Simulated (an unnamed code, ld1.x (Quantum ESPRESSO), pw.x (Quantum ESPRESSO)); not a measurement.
Ru: does the TM potential hold in the solid?

```
Element                 : Ru (Z = 44)
Generator               : ld1.x (Quantum ESPRESSO) 7.5
Type                    : norm-conserving Troullier–Martins (Kleinman–Bylander form)
Functional              : LDA (PW92)
Relativity              : scalar-relativistic
Frozen core             : [Kr]
Valence charge          : 8
Reference configuration : 4d7 5s1 5p0
Partial waves           : 5s (bound): rc 1.95 bohr; 5p (bound, empty): rc 4.15 bohr; 4d (bound): rc 1.90 bohr
Local potential         : all-electron potential smoothed inside 1.55 bohr (lloc = -1)
Core correction         : none
```

Crystal test: sc Ru in pw.x 7.5, no spin, 13³ k-points, Fermi–Dirac smearing 0.01 Ry, cutoffs 75/300 Ry. The reference is all-electron LAPW (unnamed code) with the same functional, mesh and smearing; V0 and B0 come from Birch–Murnaghan fits to the pressures at five volumes. Errors are pseudo minus all-electron; Δ is the rms difference of the E(V) curves that follow from these fits, minima aligned, over ±6 % about the mean V0. Mesh and smearing are coarse, so the numbers serve the comparison and aren't converged zero-temperature values; the lattice is a test structure that the element need not adopt.

All-electron: a0 = 2.466 Å (V0 = 14.99 Å³/atom), B0 = 260.4 GPa.

Task: How far does the potential miss the all-electron equation of state?

Result: mean pressure error (GPa): +7.22; a0 (Å): 2.490; a0 error (%): +0.99; B0 error (%): -8.8; Δ (meV/atom): 23.9. The largest radius (4.15 bohr) exceeds half the bond length (2.33 bohr), so the spheres overlap, which is one possible source of error among others. This is a poor potential for the solid. Note: ghost states, extra bound levels that the all-electron valence spectrum of the same l lacks: s at -67.3 eV, p at -17.1 eV. A true bound ghost makes a file unfit for plane-wave use.

| V (Å³/atom) | P all-electron (GPa) | P pseudo (GPa) |
| --- | --- | --- |
| 14.241 | 15.09 | 22.27 |
| 14.615 | 7.02 | 14.42 |
| 14.990 | 0.02 | 7.41 |
| 15.365 | -6.05 | 1.16 |
| 15.739 | -11.31 | -4.41 |

Task: At the middle volume, how do free energy and pressure move when the wave cutoff is lowered (ecutrho kept at four times it)?

Result:

```
cutoff (Ry)  shift of F (meV/atom)  shift of P (GPa)
         34                +1104.8            -41.44
         45                 +258.9             -8.83
         60                  +28.8             -2.45
```

The run at the middle volume (84 k-points, 20 iterations) took about 16 s on one core of a shared host (Neoverse-V1, 32 threads, 247 GiB, load 29).
